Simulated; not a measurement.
An input:

```yaml
crystal:
  lattice:
    - [4.2764973991, 0.0, 0.0]
    - [-2.1382486995, 3.7035553869, 0.0]
    - [0.0, 0.0, 2.64246076]
  atoms:
    - { symbol: Ir, position: [0.0, 0.0, 0.0] }
    - { symbol: Ir, position: [0.3333333333, 0.6666666667, 0.5] }
    - { symbol: Ir, position: [0.6666666667, 0.3333333333, 0.5] }
hamiltonian:
  xc: rpbe
  pseudopotentials:
    kind: paw
    paw:
      Ir: "pseudopotentials/Ir.paw"
basis:
  ecutwfc: 420
  fft_grid_basis: typed
kpoints:
  mp_grid: { grid: [11, 11, 15], shift: [0, 0, 0] }
magnetization:
  spin_polarized: false
scf:
  occupations: { method: fermi_dirac, width: 0.1 }
output:
  stress: true
```

Output

```
Engine: dft, aarch64-unknown-linux-gnu
Pseudopotentials: kind: paw
Pseudopotential: Ir, paw, valence charge 17, recommended cutoff 420 eV (normal) 
Functional definition: RPBE
  parameter kappa = 0.804
  parameter beta = 0.06672455060314922
  exchange = rpbe_x(kappa = kappa, mu = beta*pi^2/3)
  correlation = pbe_c(beta = beta)
Crystal: 3 atoms, lattice volume = 41.852 Å³
Basis set: ecut = 420 eV, 795 PW (Γ)
Bands: 31, of which v1, the nominal top of the filled ones, is band 26 counted from 1 (25 counted from 0)
Symmetry: 24 space group operations
Space group: P6/mmm (ITA 191), of the structure as read, at distance tolerance 3.5e-5 Å
k-points: 128 of 1815
Non-local potential: Ir, projectors of the file, l = 0: 3, l = 1: 2, l = 2: 2, l = 3: 1
PAW form: soft (Blöchl's): semilocal exchange-correlation on the pseudo side does not see the compensation charge
PAW frozen core: Ir, regenerated for the run's functional, and the local potential with it (the file was generated under x = pbe(κ = 0.804, μ = 0.2195149727645171), c = pbe(β = 0.06672455060314922))
PAW one-centre angular grid: Ir, 590 points (default); XC on 64 Gauss nodes
Initial density: superposition of atomic densities (neutral atoms: chi_scale 0, normalization atom), corrected by the library's trained network
Initial wavefunctions: pseudopotential atomic-orbital guess
Functional: x = rpbe, c = pbe(β = 0.06672455060314922)
SCF iter   1: F=—  HF=-35845.032472 eV  |F-HF|=—  |Δ(HF+E_count)|=         —  Δρ=9.10e-3  dr2=1.77e-2  ethr=1.77e-3  ⟨swp⟩=5.0  Hψ=13589  notcnv=0
SCF iter   2: F=—  HF=-35845.037102 eV  |F-HF|=—  |Δ(HF+E_count)|=   4.63e-3  Δρ=5.63e-3  dr2=1.04e-2  ethr=3.47e-5  ⟨swp⟩=1.9  Hψ=5630  notcnv=0
SCF iter   3: F=—  HF=-35845.038494 eV  |F-HF|=—  |Δ(HF+E_count)|=   1.39e-3  Δρ=6.47e-4  dr2=1.67e-4  ethr=2.03e-5  ⟨swp⟩=2.3  Hψ=5695  notcnv=0
SCF iter   4: F=—  HF=-35845.038461 eV  |F-HF|=—  |Δ(HF+E_count)|=   3.22e-5  Δρ=2.95e-4  dr2=3.67e-5  ethr=3.28e-7  ⟨swp⟩=2.0  Hψ=6474  notcnv=0
SCF iter   5: F=—  HF=-35845.038456 eV  |F-HF|=—  |Δ(HF+E_count)|=   5.45e-6  Δρ=3.72e-5  dr2=2.73e-7  ethr=7.20e-8  ⟨swp⟩=2.5  Hψ=6397  notcnv=0
SCF iter   6: F=-35845.038456 eV  HF=-35845.038456 eV  |F-HF|=2.91e-10  |Δ(HF+E_count)|=   3.10e-8  Δρ=4.55e-6  dr2=3.41e-9  ethr=1.96e-10  ⟨swp⟩=4.1  Hψ=12918  notcnv=0
SCF 1 converged in 6 iterations: F = -35845.038456 eV  dr2 = 3.41e-9
SCF converged after 6 iterations
Free energy (F): -35845.038456 eV
Harris-Foulkes:  -35845.038456 eV  (|F-HF|=2.91e-10)
Internal energy: -35844.899223 eV  (E = F + TS)
E sigma→0 (E₀):  -35844.968840 eV
Entropy (-TS):   -0.139233 eV (-46.411 meV/atom)
Fermi energy:    26.356150 eV
--- Per-component energies (eV) ---
  E_band       = -221.396298
  E_kinetic    = 1876.547190
  E_local      = -3171.379773  (includes V_loc(G=0)·N_el)
  E_nonlocal   = 217.039543
  E_hartree    = 1226.892220
  E_xc         = -806.790309
  E_vxc        = -903.008588  (∫ρ·V_xc dr)
  E_paw        = -27711.084188  (= ΣΔE_a)
  E_vpaw       = -694.377188  (= ΣTr[D̂ρ^β])
  E_aug_tail   = 0.000207  (compensation charges beyond the density's cutoff)
  E_ewald      = -7476.029546
  E_core_change = -0.094566  (= ΣΔE_core)
  E_smearing   = -0.139233  (= −TS)
  E_closure    = 0.000000  (closes the sum)
  Σ components = -35845.038456   (vs F -35845.038456, Δ=0.00e0)
--- Stress (GPa, compression-positive) ---
       32.787793       0.000000      -0.000000
        0.000000      32.787793       0.000000
       -0.000000       0.000000      28.967713
  P = ⅓ Tr σ = 31.5144 GPa (315.144 kbar)
```

The RPBE equation of state behind this (3 atoms in its input) needed 5.1 s of wall time on 2 threads (processor not recorded). The program was a development build.
